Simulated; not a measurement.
The calculation used DFT PBE, scalar-relativistic, plane waves, PAW. All cells share a 420 eV cutoff and Γ-centred k meshes spaced at most about 0.3 Å⁻¹ (about 0.25 or finer for metals, 2π included). No spin polarisation.

Temperature and zero-point effects are left out.

Two forms of Ti3Al2N5 were relaxed alike.

A.

```yaml
crystal:
  lattice:
    - [-1.47162, 1.47162, 10.65292]
    - [1.47162, -1.47162, 10.65292]
    - [1.47162, 1.47162, -10.65292]
  atoms:
    - { symbol: Ti, position: [0.70342, 0.70342, 0.00000] }
    - { symbol: Ti, position: [0.29658, 0.29658, 0.00000] }
    - { symbol: Ti, position: [0.50000, 0.50000, 0.00000] }
    - { symbol: Al, position: [0.89937, 0.89937, 0.00000] }
    - { symbol: Al, position: [0.10063, 0.10063, 0.00000] }
    - { symbol: N, position: [0.80531, 0.80531, 0.00000] }
    - { symbol: N, position: [0.40103, 0.40103, 0.00000] }
    - { symbol: N, position: [0.00000, 0.00000, 0.00000] }
    - { symbol: N, position: [0.59897, 0.59897, 0.00000] }
    - { symbol: N, position: [0.19469, 0.19469, 0.00000] }
```

B.

```yaml
crystal:
  lattice:
    - [-1.47994, 1.47994, 10.49112]
    - [1.47994, -1.47994, 10.49112]
    - [1.47994, 1.47994, -10.49112]
  atoms:
    - { symbol: Ti, position: [0.40198, 0.40198, 0.00000] }
    - { symbol: Ti, position: [0.00000, 0.00000, 0.00000] }
    - { symbol: Ti, position: [0.59801, 0.59801, 0.00000] }
    - { symbol: Al, position: [0.79786, 0.79786, 0.00000] }
    - { symbol: Al, position: [0.20214, 0.20214, 0.00000] }
    - { symbol: N, position: [0.89506, 0.89506, 0.00000] }
    - { symbol: N, position: [0.50000, 0.50000, 0.00000] }
    - { symbol: N, position: [0.10494, 0.10494, 0.00000] }
    - { symbol: N, position: [0.70258, 0.70258, 0.00000] }
    - { symbol: N, position: [0.29742, 0.29742, 0.00000] }
```

Question: Which arrangement of the elements on these sites is preferred, and by what margin?

Answer: B is lower, by 62 meV/atom. The two share one framework of sites and differ in which element sits where. A has Ti and Al ordered on rock salt sites, space group I4/mmm (No. 139), 9.2 Å³/atom and no gap on its mesh; B has Ti and Al ordered on rock salt sites, space group I4/mmm (No. 139), 9.2 Å³/atom and no gap. Counting N atoms around Al and Ti (those within 1.25 times the shortest such distance or 1.15 times the sum of covalent radii, 1.27 where that leaves under three), A and B both have Ti 6, Al 6. Both come from invented guesses.

Cells relaxed within their symmetry can be saddle points.
